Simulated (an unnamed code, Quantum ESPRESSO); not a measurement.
# K(100), 5 layers against a metal electrode, part 2 of 5

Aim: potential against charge for K(100), 5 layers facing a metal electrode, and the capacitance that follows.

Quantum ESPRESSO 7.5; plane-wave DFT, PBEsol, GBRV ultrasoft pseudopotentials; geometry by the unnamed code with PAW datasets.

So far. Step 2 (Relaxation with the unnamed code):  Held were the atoms numbered 1, 2 and 3; the forces quoted are those on the free ones.

## 3. Ground state: charge -0.0821 e

ESM with bc3 puts vacuum below and a metal electrode at the cell's upper end, z = c/2, which holds the counter charge and sets the zero of potential. tot_charge counts missing electrons, so a negative value adds electrons. The energies and forces that the log prints for charged cells are not used here.

Level of this step: plane-wave DFT, PBEsol, GBRV ultrasoft pseudopotentials (Quantum ESPRESSO 7.5).

File q0.in:

```
&control
  prefix = 'q0'
  outdir = './out'
  pseudo_dir = './pseudo'
  calculation = 'scf'
  tprnfor = .true.
/
&system
  ibrav = 0
  nat = 5
  ntyp = 1
  ecutwfc = 40
  ecutrho = 200
  occupations = 'smearing'
  smearing = 'mv'
  degauss = 0.02
  assume_isolated = 'esm'
  esm_bc = 'bc3'
  tot_charge = -0.0821
/
&electrons
  conv_thr = 1e-08
  mixing_beta = 0.4
  electron_maxstep = 120
  mixing_mode = 'local-TF'
/
ATOMIC_SPECIES
  K   39.0983  k_pbesol_v1.4.uspp.F.UPF
CELL_PARAMETERS angstrom
  5.23000000000000 0.00000000000000 0.00000000000000
  0.00000000000000 5.23000000000000 0.00000000000000
  0.00000000000000 0.00000000000000 25.46000000000000
ATOMIC_POSITIONS crystal
  K   0.000000000000 0.000000000000 -0.146794524654
  K   0.500000000000 0.500000000000 -0.044084391054
  K   0.000000000000 0.000000000000 0.058625742446
  K   0.500000000000 0.500000000000 0.158032341725
  K   0.000000000000 0.000000000000 0.264626417819
K_POINTS automatic
  4 4 1 0 0 0
```

The run is started by

```bash
$ OMP_NUM_THREADS=1 mpirun -n 4 pw.x -nk 1 -in q0.in > q0.out
```

The log of the run:

```text
Program PWSCF v.7.5 starts
[citation notice left out]

     Parallel version (MPI & OpenMP), running on       4 processor cores
     Number of MPI processes:                 4
     Threads/MPI process:                     1

     MPI processes distributed on     1 nodes
[...]
Current dimensions of program PWSCF are:
     Max number of different atomic species (ntypx) = 10
     Max number of k-points (npk) =  40000
     Max angular momentum in pseudopotentials (lmaxx) =  4
     Message from routine setup:
     using ibrav=0 with symmetry is DISCOURAGED, use correct ibrav instead

     R & G space division:  proc/nbgrp/npool/nimage =       4
     Subspace diagonalization in iterative solution of the eigenvalue problem:
     a serial algorithm will be used

     Parallelization info
     --------------------
     sticks:   dense  smooth     PW     G-vecs:    dense   smooth      PW
     Min         391     309     88                56129    40145    6163
     Max         392     310     90                56142    40152    6166
     Sum        1565    1237    357               224533   160589   24659

     Using Slab Decomposition

     bravais-lattice index     =            0
     lattice parameter (alat)  =       9.8833  a.u.
     unit-cell volume          =    4699.5728 (a.u.)^3
     number of atoms/cell      =            5
     number of atomic types    =            1
     number of electrons       =        45.08
     number of Kohn-Sham states=           27
     kinetic-energy cutoff     =      40.0000  Ry
     charge density cutoff     =     200.0000  Ry
     scf convergence threshold =      1.0E-08
     mixing beta               =       0.4000
     number of iterations used =            8  local-TF  mixing
     Exchange-correlation= SLA  PW   PSX  PSC
                           (   1   4  10   8   0   0   0)

     Effective Screening Medium Method
     =================================
     Boundary Conditions: Vacuum-Slab-Metal
     total charge in unit cell        =  -0.0821
     grid points for fit at edges     =        4

     celldm(1)=   9.883268  celldm(2)=   0.000000  celldm(3)=   0.000000
     celldm(4)=   0.000000  celldm(5)=   0.000000  celldm(6)=   0.000000

     crystal axes: (cart. coord. in units of alat)
               a(1) = (   1.000000   0.000000   0.000000 )
               a(2) = (   0.000000   1.000000   0.000000 )
               a(3) = (   0.000000   0.000000   4.868069 )

     reciprocal axes: (cart. coord. in units 2 pi/alat)
               b(1) = (  1.000000  0.000000  0.000000 )
               b(2) = (  0.000000  1.000000  0.000000 )
               b(3) = (  0.000000  0.000000  0.205420 )

     PseudoPot. # 1 for K  read from file:
     ./pseudo/k_pbesol_v1.4.uspp.F.UPF
     Pseudo is Ultrasoft + core correction, Zval =  9.0
     Generated by new atomic code, or converted to UPF format
     Using radial grid of  841 points,  6 beta functions with:
                l(1) =   0
                l(2) =   0
                l(3) =   1
                l(4) =   1
                l(5) =   2
                l(6) =   2
     Q(r) pseudized with  6 coefficients,  rinner =    1.500   1.500   1.500
                                                       1.500   1.500

     atomic species   valence    mass     pseudopotential
     K                 9.00    39.09830     K ( 1.00)

      8 Sym. Ops. (no inversion) found

   Cartesian axes

     site n.     atom                  positions (alat units)
         1        K      tau(   1) = (   0.0000000   0.0000000  -0.7146059  )
         2        K      tau(   2) = (   0.5000000   0.5000000  -0.2146059  )
         3        K      tau(   3) = (   0.0000000   0.0000000   0.2853941  )
         4        K      tau(   4) = (   0.5000000   0.5000000   0.7693123  )
         5        K      tau(   5) = (   0.0000000   0.0000000   1.2882196  )

     number of k points=     6  Marzari-Vanderbilt smearing, width (Ry)=  0.0200
                       cart. coord. in units 2pi/alat
        k(    1) = (   0.0000000   0.0000000   0.0000000), wk =   0.1250000
        k(    2) = (   0.0000000   0.2500000   0.0000000), wk =   0.5000000
        k(    3) = (   0.0000000  -0.5000000   0.0000000), wk =   0.2500000
        k(    4) = (   0.2500000   0.2500000   0.0000000), wk =   0.5000000
        k(    5) = (   0.2500000  -0.5000000   0.0000000), wk =   0.5000000
        k(    6) = (  -0.5000000  -0.5000000   0.0000000), wk =   0.1250000

     Dense  grid:   224533 G-vectors     FFT dimensions: (  45,  45, 225)

     Smooth grid:   160589 G-vectors     FFT dimensions: (  40,  40, 200)

     Initial potential from superposition of free atoms

     starting charge      42.4817, renormalised to      45.0821

     negative rho (up, down):  2.183E-04 0.000E+00
     Starting wfcs are   40 randomized atomic wfcs

     Self-consistent Calculation

     iteration #  1     ecut=    40.00 Ry     beta= 0.40
     Davidson diagonalization with overlap
     ethr =  1.00E-02,  avg # of iterations =  2.8

     negative rho (up, down):  2.967E-02 0.000E+00

     total energy              =    -284.69374334 Ry
     estimated scf accuracy    <       4.12239547 Ry

     iteration #  2     ecut=    40.00 Ry     beta= 0.40
[...]
negative rho (up, down):  6.491E-02 0.000E+00

[...]
total energy              =    -284.34003375 Ry
     estimated scf accuracy    <       1.52416304 Ry

     iteration #  3     ecut=    40.00 Ry     beta= 0.40
[...]
negative rho (up, down):  6.435E-02 0.000E+00

[...]
total energy              =    -284.52271163 Ry
     estimated scf accuracy    <       1.04744434 Ry

     iteration #  4     ecut=    40.00 Ry     beta= 0.40
[...]
negative rho (up, down):  6.015E-02 0.000E+00

[...]
total energy              =    -284.48552400 Ry
     estimated scf accuracy    <       1.00771668 Ry

     iteration #  5     ecut=    40.00 Ry     beta= 0.40
[...]
negative rho (up, down):  6.463E-02 0.000E+00

[...]
total energy              =    -284.33620640 Ry
     estimated scf accuracy    <       0.38719161 Ry

     iteration #  6     ecut=    40.00 Ry     beta= 0.40
[...]
c_bands:  2 eigenvalues not converged
     c_bands:  4 eigenvalues not converged
[...]
negative rho (up, down):  6.406E-02 0.000E+00

[...]
total energy              =    -284.50306880 Ry
     estimated scf accuracy    <       0.05701096 Ry

     iteration # 11     ecut=    40.00 Ry     beta= 0.40
[...]
c_bands:  5 eigenvalues not converged
     c_bands:  4 eigenvalues not converged
     c_bands:  2 eigenvalues not converged
     c_bands:  1 eigenvalues not converged
     c_bands:  3 eigenvalues not converged
[...]
negative rho (up, down):  5.129E-02 0.000E+00

[...]
total energy              =    -284.50877446 Ry
     estimated scf accuracy    <       0.12757791 Ry

     iteration # 12     ecut=    40.00 Ry     beta= 0.40
[...]
c_bands:  4 eigenvalues not converged
[...]
negative rho (up, down):  4.661E-02 0.000E+00

[...]
total energy              =    -284.51612294 Ry
     estimated scf accuracy    <       0.23805700 Ry

[... 25 further iterations ...]
     iteration # 38     ecut=    40.00 Ry     beta= 0.40
[...]
c_bands:  1 eigenvalues not converged
[...]
negative rho (up, down):  3.688E-08 0.000E+00

[...]
total energy              =    -284.59042038 Ry
     estimated scf accuracy    <       0.00000209 Ry

     iteration # 39     ecut=    40.00 Ry     beta= 0.40
[...]
c_bands:  1 eigenvalues not converged
     c_bands:  1 eigenvalues not converged
     c_bands:  2 eigenvalues not converged
[...]
negative rho (up, down):  1.341E-07 0.000E+00

[...]
total energy              =    -284.59115602 Ry
     estimated scf accuracy    <       0.00000183 Ry

     iteration # 40     ecut=    40.00 Ry     beta= 0.40
[...]
negative rho (up, down):  4.252E-08 0.000E+00

[...]
total energy              =    -284.59123441 Ry
     estimated scf accuracy    <       0.00000088 Ry

     iteration # 41     ecut=    40.00 Ry     beta= 0.40
[...]
c_bands:  1 eigenvalues not converged
[...]
negative rho (up, down):  4.378E-08 0.000E+00

[...]
total energy              =    -284.59157034 Ry
     estimated scf accuracy    <       0.00000024 Ry

     iteration # 42     ecut=    40.00 Ry     beta= 0.40
[...]
c_bands:  2 eigenvalues not converged
     c_bands:  3 eigenvalues not converged
     c_bands:  1 eigenvalues not converged
     c_bands:  1 eigenvalues not converged
     c_bands:  1 eigenvalues not converged
[...]
negative rho (up, down):  4.004E-08 0.000E+00

[...]
total energy              =    -284.59169496 Ry
     estimated scf accuracy    <       0.00000010 Ry

     iteration # 43     ecut=    40.00 Ry     beta= 0.40
[...]
c_bands:  2 eigenvalues not converged
[...]
negative rho (up, down):  4.329E-08 0.000E+00

[...]
total energy              =    -284.59177016 Ry
     estimated scf accuracy    <       0.00000006 Ry

     iteration # 44     ecut=    40.00 Ry     beta= 0.40
[...]
c_bands:  1 eigenvalues not converged
     c_bands:  2 eigenvalues not converged
[...]
negative rho (up, down):  4.170E-08 0.000E+00

[...]
total energy              =    -284.59183031 Ry
     estimated scf accuracy    <       0.00000004 Ry

     iteration # 45     ecut=    40.00 Ry     beta= 0.40
[...]
negative rho (up, down):  3.810E-08 0.000E+00

[...]
total energy              =    -284.59180990 Ry
     estimated scf accuracy    <       0.00000002 Ry

     iteration # 46     ecut=    40.00 Ry     beta= 0.40
[...]
negative rho (up, down):  4.050E-08 0.000E+00

[...]
total energy              =    -284.59180904 Ry
     estimated scf accuracy    <       0.00000001 Ry

     iteration # 47     ecut=    40.00 Ry     beta= 0.40
[...]
c_bands:  2 eigenvalues not converged
[...]
negative rho (up, down):  3.822E-08 0.000E+00

[...]
End of self-consistent calculation

          k = 0.0000 0.0000 0.0000 ( 20033 PWs)   bands (ev):

   -33.0383 -33.0010 -32.6318 -32.6191 -32.5369 -16.5825 -16.5556 -16.5556
   -16.5431 -16.5184 -16.5184 -16.1723 -16.1658 -16.1658 -16.1598 -16.1523
   -16.1523 -16.0786 -16.0630 -16.0630  -2.6720  -2.2248  -1.5039  -0.7471
    -0.0976   0.5537   0.9744

          k = 0.0000 0.2500 0.0000 ( 20044 PWs)   bands (ev):

   -33.0382 -33.0009 -32.6317 -32.6189 -32.5368 -16.5821 -16.5614 -16.5550
   -16.5426 -16.5242 -16.5178 -16.1743 -16.1728 -16.1642 -16.1595 -16.1574
   -16.1513 -16.0758 -16.0672 -16.0646  -2.2837  -1.8512  -1.1507  -0.4198
     0.2090   0.3076   0.6632

          k = 0.0000-0.5000 0.0000 ( 20080 PWs)   bands (ev):

   -33.0381 -33.0008 -32.6315 -32.6188 -32.5367 -16.5818 -16.5672 -16.5544
   -16.5423 -16.5299 -16.5172 -16.1799 -16.1760 -16.1654 -16.1626 -16.1565
   -16.1502 -16.0737 -16.0711 -16.0664  -1.2082  -1.1855  -0.8329  -0.7773
    -0.2623  -0.0424   0.5753

          k = 0.2500 0.2500 0.0000 ( 20068 PWs)   bands (ev):

   -33.0381 -33.0008 -32.6315 -32.6188 -32.5367 -16.5815 -16.5609 -16.5607
   -16.5420 -16.5237 -16.5235 -16.1739 -16.1724 -16.1706 -16.1595 -16.1578
   -16.1558 -16.0763 -16.0688 -16.0664  -1.9083  -1.4857  -0.8004  -0.0955
     0.4814   0.5092   0.7322

          k = 0.2500-0.5000 0.0000 ( 20126 PWs)   bands (ev):

   -33.0380 -33.0007 -32.6314 -32.6186 -32.5366 -16.5809 -16.5667 -16.5604
   -16.5414 -16.5294 -16.5231 -16.1785 -16.1756 -16.1682 -16.1657 -16.1578
   -16.1548 -16.0771 -16.0703 -16.0684  -0.8739  -0.8449  -0.4958  -0.4408
     0.1366   0.1967   0.8353

          k =-0.5000-0.5000 0.0000 ( 20148 PWs)   bands (ev):

   -33.0378 -33.0005 -32.6312 -32.6185 -32.5365 -16.5800 -16.5662 -16.5662
   -16.5406 -16.5289 -16.5289 -16.1793 -16.1793 -16.1690 -16.1637 -16.1637
   -16.1548 -16.0809 -16.0700 -16.0700  -0.0594   0.0258   0.1557   0.1563
     0.3669   0.4102   0.4172

     the Fermi energy is    -0.6986 ev

!    total energy              =    -284.59185947 Ry
     estimated scf accuracy    <          4.0E-09 Ry
     smearing contrib. (-TS)   =      -0.00221642 Ry
     internal energy E=F+TS    =    -284.58964305 Ry

     The total energy is F=E-TS. E is the sum of the following terms:
     one-electron contribution =   -9161.34177551 Ry
     hartree contribution      =    4578.13602832 Ry
     xc contribution           =     -44.13607147 Ry
     ewald contribution        =    4342.75217560 Ry

     convergence has been achieved in  47 iterations

     negative rho (up, down):  3.822E-08 0.000E+00

     Forces acting on atoms (cartesian axes, Ry/au):

     atom    1 type  1   force =     0.00000000    0.00000000    0.00016570
     atom    2 type  1   force =     0.00000000    0.00000000    0.00184462
     atom    3 type  1   force =     0.00000000    0.00000000   -0.00063631
     atom    4 type  1   force =     0.00000000    0.00000000   -0.00063172
     atom    5 type  1   force =     0.00000000    0.00000000   -0.00007271

     Total force =     0.002059     Total SCF correction =     0.000143

[...]
=------------------------------------------------------------------------------=
   JOB DONE.
=------------------------------------------------------------------------------=
[...]
```

This step gave:

* Fermi energy: -0.6986 eV
* slope of the potential below: -0.009591 eV/Å
* vacuum line at the lower end of the cell, over the Fermi level: 2.288 eV
* slope of the potential above: -0.5298 eV/Å
* vacuum line at the upper end of the cell, over the Fermi level: 0.7012 eV

The potential energy, planar mean oscillates, so the rows of the table below give means over windows of 2.6 Å about each position, cut where the curve ends. Its maxima inside the range that stand out by 2 % of the span (Å: eV): -2.4: 0.980, 0.2: 1.08, 2.7: 0.963, 5.3: 1.09, 9.3: 2.09. Its minima: -3.7: -4.90, -1.1: -4.66, 1.5: -4.55, 4.1: -4.63, 6.8: -4.81.

Electrostatic potential energy of an electron; zero at the Fermi level. Table of potential energy, planar mean by z; means over each step:

z (Å), potential energy, planar mean (eV) and a bar from the least value:
```
   -11.37       2.28 ##############################
    -8.77       2.25 ##############################
    -6.17       1.94 ###########################
    -3.57      -1.25 
    -0.97      -1.10 #
     1.63      -1.06 ##
     4.23      -1.11 #
     6.83      -1.16 #
     9.43       1.94 ###########################
    12.03       1.24 #####################
```

Routines nest. By routine:

```csv
routine,calls
PWSCF,1
electrons,1
c_bands,47
cegterg,288
h_psi,2598
fftw,60530
vloc_psi,2598
sum_band,47
mix_rho,47
newd,48
calbec,2904
ffts,5753
h_psi:calbec,2598
add_vuspsi,2598
```

The run needed 47 iterations to bring the estimated error under 1e-08 Ry.

Inside the slab this potential holds the local part of the pseudopotentials, which can be repulsive at the nuclei; only its value in the vacuum has a meaning of its own.

Gauss's law asks for a slope of 180.95 q/A = -0.543 eV/Å in the gap; the run gives -0.530.

## 4. Ground state: charge -0.041 e

The charge is stepped; where the run before has converged, its density is the start.

q1.in, as its differences from the input of step 3:

```diff
@@ -1,3 +1,3 @@
 &control
-  prefix = 'q0'
+  prefix = 'q1'
   outdir = './out'
@@ -18,3 +18,3 @@
   esm_bc = 'bc3'
-  tot_charge = -0.0821
+  tot_charge = -0.041
 /
@@ -25,2 +25,3 @@
   mixing_mode = 'local-TF'
+  startingpot = 'file'
 /
```

The run is started by

```bash
$ cp -r out/q0.save out/q1.save
$ OMP_NUM_THREADS=1 mpirun -n 4 pw.x -nk 1 -in q1.in > q1.out
```

The log of the run:

```text
[banner, memory and clock lines left out]
Program PWSCF v.7.5 starts
[...]
Message from routine setup:
[...]
number of electrons       =        45.04
     number of Kohn-Sham states=           27
     kinetic-energy cutoff     =      40.0000  Ry
     charge density cutoff     =     200.0000  Ry
[...]
number of k points=     6  Marzari-Vanderbilt smearing, width (Ry)=  0.0200
[...]
Dense  grid:   224533 G-vectors     FFT dimensions: (  45,  45, 225)
[...]
The initial density is read from file :
[...]
negative rho (up, down):  3.819E-08 0.000E+00
     Starting wfcs are   40 randomized atomic wfcs
[...]
negative rho (up, down):  5.877E-04 0.000E+00
[...]
estimated scf accuracy    <       0.96577856 Ry
[...]
negative rho (up, down):  6.428E-04 0.000E+00
[...]
estimated scf accuracy    <       0.38840817 Ry
[...]
estimated scf accuracy    <       0.08614248 Ry
[...]
estimated scf accuracy    <       0.02839835 Ry
[...]
estimated scf accuracy    <       0.00742366 Ry
[...]
estimated scf accuracy    <       0.00342116 Ry
[...]
estimated scf accuracy    <       0.00521837 Ry
[...]
estimated scf accuracy    <       0.00324635 Ry
[...]
estimated scf accuracy    <       0.00147297 Ry
[...]
estimated scf accuracy    <       0.00038151 Ry
[...]
estimated scf accuracy    <       0.00078352 Ry
[...]
negative rho (up, down):  1.423E-07 0.000E+00
[...]
estimated scf accuracy    <       0.00037541 Ry
[...]
negative rho (up, down):  2.153E-07 0.000E+00
[...]
estimated scf accuracy    <       0.00024110 Ry
[...]
negative rho (up, down):  1.280E-08 0.000E+00
[...]
estimated scf accuracy    <       0.00002601 Ry
[...]
estimated scf accuracy    <       0.00001366 Ry
[...]
negative rho (up, down):  2.492E-08 0.000E+00
[...]
estimated scf accuracy    <       0.00001137 Ry
[...]
negative rho (up, down):  4.344E-07 0.000E+00
[...]
estimated scf accuracy    <       0.00000558 Ry
[...]
negative rho (up, down):  2.724E-07 0.000E+00
[...]
estimated scf accuracy    <       0.00000888 Ry
[...]
negative rho (up, down):  3.625E-07 0.000E+00
[...]
estimated scf accuracy    <       0.00000033 Ry
[...]
negative rho (up, down):  4.197E-07 0.000E+00
[...]
estimated scf accuracy    <       0.00000043 Ry
[...]
negative rho (up, down):  3.077E-07 0.000E+00
[...]
estimated scf accuracy    <       0.00000053 Ry
[...]
negative rho (up, down):  3.029E-07 0.000E+00
[...]
estimated scf accuracy    <       0.00000031 Ry
[...]
negative rho (up, down):  3.093E-07 0.000E+00
[...]
estimated scf accuracy    <       0.00000014 Ry
[...]
negative rho (up, down):  2.943E-07 0.000E+00
[...]
estimated scf accuracy    <       0.00000018 Ry
[...]
negative rho (up, down):  3.116E-07 0.000E+00
[...]
estimated scf accuracy    <       0.00000019 Ry
[...]
negative rho (up, down):  2.675E-07 0.000E+00
[...]
estimated scf accuracy    <       0.00000024 Ry
[...]
negative rho (up, down):  3.143E-07 0.000E+00
[...]
estimated scf accuracy    <       0.00000006 Ry
[...]
negative rho (up, down):  6.233E-07 0.000E+00
[...]
estimated scf accuracy    <       0.00000004 Ry
[...]
negative rho (up, down):  5.988E-07 0.000E+00
[...]
estimated scf accuracy    <       0.00000002 Ry
[...]
negative rho (up, down):  6.346E-07 0.000E+00
[...]
estimated scf accuracy    <       0.00000001 Ry
[...]
negative rho (up, down):  7.302E-07 0.000E+00
[...]
the Fermi energy is    -1.3731 ev
!    total energy              =    -284.57394593 Ry
     estimated scf accuracy    <          8.8E-09 Ry
     smearing contrib. (-TS)   =      -0.00214762 Ry
     internal energy E=F+TS    =    -284.57179831 Ry
[...]
one-electron contribution =   -9159.06479072 Ry
     hartree contribution      =    4575.87103345 Ry
     xc contribution           =     -44.13021664 Ry
     ewald contribution        =    4342.75217560 Ry
     convergence has been achieved in  31 iterations
     negative rho (up, down):  7.302E-07 0.000E+00
[...]
Total force =     0.002184     Total SCF correction =     0.000382
[...]
```

Numbers from this step:

* Fermi energy: -1.373 eV
* slope of the potential below: -0.004195 eV/Å
* vacuum line at the lower end of the cell, over the Fermi level: 2.251 eV
* slope of the potential above: -0.2665 eV/Å
* vacuum line at the upper end of the cell, over the Fermi level: 1.374 eV

The electrode's potential over the Fermi level goes from 0.701 to 1.374 eV, the far face's from 2.288 to 2.251 eV.

[end of part 2 of 5]

[Logs are printed without paths, hosts, clocks, repeated set-up lines and the standing remarks that a program may print on its own settings, such as how far it seeks lower states.]

[Hosts, paths, dates, database ids (printed as entryN), source tags and the programs' standing remarks are cut or masked in the printed files.]

[Maps of the electrostatic potential energy from the unnamed code leave out the sawtooth potential of an applied field or a dipole correction, so their vacuum need not be flat; planar profiles and work functions include it.]
